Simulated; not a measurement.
A single layer of SiS2 after relaxation (a trial structure of the 1H type):

```
CELL_PARAMETERS angstrom
3.21643 0.00000 0.00000
-1.60822 2.78551 0.00000
0.00000 0.00000 32.00000
ATOMIC_POSITIONS crystal
Si 0.00000 0.00000 0.50000
S 0.33333 0.66667 0.54546
S 0.33333 0.66667 0.45454
```

Theory: DFT PBE+D3(BJ), scalar-relativistic, plane waves, PAW. Cutoff 420 eV; k points 12×12×1 on the computed 3-atom cell (Γ-centred); Gaussian smearing, width 0.01 eV; no spin polarisation. The sheet is isolated along c (Coulomb cut-off).

For the sheet, the band gap on the sampled k points is 0.13 eV, the least direct gap is 1.11 eV and the ionisation potential from the Kohn-Sham band edge is 5.49 eV. The electron affinity from the Kohn-Sham band edge is 5.35 eV and the bader charges (e) is Si1 2.15, S2 -1.07, S3 -1.07.

Gaps are read on the k points sampled, so a band crossing between them can be missed.

The PBE+D3(BJ) single point behind this (3 atoms in its input) took 77 s of wall time on one thread (processor not recorded). The program was a development build.
